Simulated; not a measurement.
**CsI: a single-point run**

Wanted: a converged single-point run for CsI, and a check of what comes out. The structure is shown as the input types it. The cell is built on a prototype (zincblende) and needn't be the phase found in nature.

Method: density functional or hybrid calculation with the settings of its input, plane waves (as first typed).

1 further run of the same task is left out (it didn't finish).

### 1 The system as given

Symmetry: F-43m, No. 216, cubic system. Conventional cell: a = 8.742 Å, b = 8.742 Å, c = 8.742 Å, α = 90.00°, β = 90.00°, γ = 90.00°. Cs (site symmetry -43m) has 4 I at 3.79 Å as nearest neighbours. Around I (site symmetry -43m) lie 4 Cs at 3.79 Å.

Coordinates:

```cif
data_structure
_symmetry_space_group_name_H-M 'P 1'
_symmetry_Int_Tables_number 1
_cell_length_a 6.1818
_cell_length_b 6.1818
_cell_length_c 6.1818
_cell_angle_alpha 60.000
_cell_angle_beta 60.000
_cell_angle_gamma 60.000
_cell_volume 167.04
loop_
_atom_site_label
_atom_site_type_symbol
_atom_site_fract_x
_atom_site_fract_y
_atom_site_fract_z
_atom_site_occupancy
Cs1 Cs 0.00000 0.00000 0.00000 1
I1 I 0.25000 0.25000 0.25000 1
```

### 2 Input and run

input.yaml

```yaml
crystal:
  lattice:
    - [0.0, 4.3711671782, 4.3711671782]
    - [4.3711671782, 0.0, 4.3711671782]
    - [4.3711671782, 4.3711671782, 0.0]
  atoms:
    - { symbol: Cs, position: [0.0, 0.0, 0.0] }
    - { symbol: I, position: [0.25, 0.25, 0.25] }
kpoints:
  mp_grid: { grid: [4, 4, 4] }
hamiltonian:
  xc: pbe
  pseudopotentials: { paw: { folder: soft_1 } }
scf:
  occupations: { method: fixed }
  n_extra_bands: 4
  mixing: { beta: 0.005 }
  max_iter: 81
output:
  forces: true
  stress: true
  eigenvalues: true
```

Run with:

```bash
> dft run input.yaml --threads 4 --pin off --max-ram 3686MiB --backend cpu --events-out ev --progress --plain --runs-dir out
```

Q: Will this input give a usable result? If not, why, and what should change?

The run converged and reported no error. That alone doesn't make the input a sound one.

Look at the input: scf.mixing.beta is 0.005. What could go wrong: mixing too weak. Here it converged all the same; such a setting changes the road, not the converged state.

Run again and compare: delete scf.mixing.beta (the default then holds).

Timing: of two timed runs behind this (inputs of 2 atoms), the shorter needed 1.5 s of wall time and the longer 1.8 s, on 4 threads of Arm Neoverse N1. For example: PBE single point, 1.5 s. The hosts were shared, so the times are rough. The program was a development build.
